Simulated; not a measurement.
Method: DFT PBE, scalar-relativistic, plane waves, PAW. Settings: cutoff 420 eV, Γ-centred meshes spaced at most about 0.3 Å⁻¹, and about 0.25 Å⁻¹ or finer for metals (2π included), Gaussian smearing. Collinear spin in cells that started with moments and kept them past the coarse steps, no spin elsewhere.

These are static total energies at zero pressure.

Compare these two cells of V₃S₄, each relaxed at this level.

A. (site moments V -0.7 (×2), 1.2 μB)

```
V S
1.0
     5.61056    0.00000    0.00000
     0.00000    5.61056    0.00000
     0.00000    0.00000    6.94166
V S
3 4
Direct
  0.50000 0.50000 0.32189
  0.50000 0.50000 0.67811
  0.50000 0.50000 0.00000
  0.74897 0.74897 0.50000
  0.25103 0.25103 0.50000
  0.74897 0.25103 0.50000
  0.25103 0.74897 0.50000
```

B. (no spin)

```
V S
1.0
     5.19970    0.00000    0.00000
    -2.59985    4.50307    0.00000
     0.00000    0.00000    4.97943
V S
3 4
Direct
  0.50000 0.00000 0.50000
  0.00000 0.50000 0.50000
  0.50000 0.50000 0.50000
  0.00000 0.00000 0.00000
  0.33333 0.66667 0.14916
  0.66667 0.33333 0.85084
  0.00000 0.00000 0.50000
```

Question: Which form is favoured at zero pressure, and by what margin per atom?

Answer: B is lower, by 0.60 eV/atom. A has space group P4/mmm (No. 123), 31.2 Å³/atom and no gap on its mesh; B has space group P-3m1 (No. 164), 16.7 Å³/atom and no gap. Counting S atoms around V (those within 1.25 times the shortest such distance or 1.15 times the sum of covalent radii; a plus sign parts nearer from farther groups; the shortest distance is added where it is long for a bond; a slash parts the counts of unlike sites), A has V 4/8 from 4.0 Å and B has V 2+2. Their magnetic states differ too. Even the lower one lies +0.08 eV/atom against the reference forms of the elements (uncorrected), so neither is stable at this level. In A, around V on a site of symmetry 4mm lie 1 V at 2.23 Å, 4 S at 2.33 Å and 1 V at 2.47 Å; V on a site of symmetry 4/mmm has 2 V at 2.23 Å; around S lie 2 V at 2.33 Å and 4 S at 2.79–2.82 Å. In B, V has 2 S at 2.30 Å, 4 V at 2.60 Å and 2 S at 2.60 Å; around S on a site of symmetry -3m lie 2 S at 2.49 Å; S on a site of symmetry 3m has 3 V at 2.30 Å; 1 more site not described. Both come from invented guesses. A third cell relaxed alike, in Im-3m, lies 0.45 eV/atom below the lower of the two. The part of the Crystallography Open Database at hand lists V3S4 in space groups No. 12, 176; no cell shown has one of them.

No dispersion correction is applied, so the spacing and binding between layers, chains or molecules are poorly described (P4/mmm), and this can change margins and order among such cells. In P-3m1 an odd number of electrons in the primitive cell allows no gap without spin; a larger cell or a magnetic state could open one. No Hubbard U is applied to the 3d shell of V. Another magnetic order may lie lower. Trial moments died out on the coarse mesh in P-3m1; another magnetic start might hold. Cells relaxed within their symmetry can be saddle points.

Wall time of the runs with 7 atoms in the input, where recorded: PBE single point, 13 s; PBE cell relaxation (3 runs), 3.6 to 7.4 min each. They ran on one thread of Arm Neoverse V1. Launch command: `dft run input.yaml --threads 1 --pin off --max-ram 2560MiB --backend cpu --events-out ev --progress --plain --runs-dir out`. Each time covers all that its run computed. The hosts were shared with other jobs. The program was a development build.
